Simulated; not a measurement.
The calculation used an electronic-structure code, DFT PBE, scalar-relativistic, plane waves, PAW. Cutoff 420 eV, Γ-centred meshes of about 0.25 Å⁻¹ or finer for metals and 0.3 Å⁻¹ for insulators (2π included), Gaussian smearing. No spin polarisation.

All energies are static (0 K, no zero-point motion).

Two forms of TeO were relaxed alike.

A.

```cif
data_structure
_symmetry_space_group_name_H-M 'P4/mmm'
_symmetry_Int_Tables_number 123
_cell_length_a 3.1889
_cell_length_b 3.1889
_cell_length_c 4.0643
_cell_angle_alpha 90.000
_cell_angle_beta 90.000
_cell_angle_gamma 90.000
_cell_volume 41.33
loop_
_atom_site_label
_atom_site_type_symbol
_atom_site_symmetry_multiplicity
_atom_site_Wyckoff_symbol
_atom_site_fract_x
_atom_site_fract_y
_atom_site_fract_z
_atom_site_occupancy
Te1 Te 1 a 0.00000 0.00000 0.00000 1
O1 O 1 b 0.00000 0.00000 0.50000 1
```

B.

```cif
data_structure
_symmetry_space_group_name_H-M 'Cmcm'
_symmetry_Int_Tables_number 63
_cell_length_a 3.1528
_cell_length_b 8.1214
_cell_length_c 6.1503
_cell_angle_alpha 90.000
_cell_angle_beta 90.000
_cell_angle_gamma 90.000
_cell_volume 157.48
loop_
_atom_site_label
_atom_site_type_symbol
_atom_site_symmetry_multiplicity
_atom_site_Wyckoff_symbol
_atom_site_fract_x
_atom_site_fract_y
_atom_site_fract_z
_atom_site_occupancy
Te1 Te 4 c 0.50000 0.45196 0.75000 1
O1 O 4 c 0.50000 0.21890 0.75000 1
```

Task: Which is lower in energy, and by how much?

Result: They are level within the accuracy (2 meV/atom apart, with B the lower in these runs). A has space group P4/mmm (No. 123), 20.7 Å³/atom and no gap on its mesh; B has space group Cmcm (No. 63), 19.7 Å³/atom and no gap. Counting O atoms around Te (those within 1.25 times the shortest such distance or 1.15 times the sum of covalent radii, 1.27 where that leaves under three), A has Te 2 and B has Te 1. In A, around Te lie 2 O at 2.03 Å; around O lie 2 Te at 2.03 Å. In B, Te is surrounded by 1 O at 1.89 Å; O has 1 Te at 1.89 Å. Both come from trial cells of a structure search, whose lowest cell (Cmcm, 26.1 Å³/atom) lies 161 meV/atom below the lower of the two.

For metals, differences of a few meV/atom aren't resolved. No dispersion correction is applied, so the spacing and binding between layers, chains or molecules are poorly described (Cmcm), and this can change margins and order among such cells. Spin–orbit coupling, which can matter for Te, is left out. Cells relaxed within their symmetry can be saddle points. Some candidate types were left out of the draw beforehand, so a known form may be missing.

Time and hardware: 3 of the runs behind this (PBE cell relaxation; inputs of 2 to 8 atoms) took 3.1 to 12 min of wall time each, on 1 to 4 threads of Arm Neoverse N1. Launch command of the longest: `dft run input.yaml --threads 1 --pin off --max-ram 2560MiB --backend cpu --events-out ev --progress --plain --runs-dir out`. The hosts were shared, so the times are rough. The program was a development build.
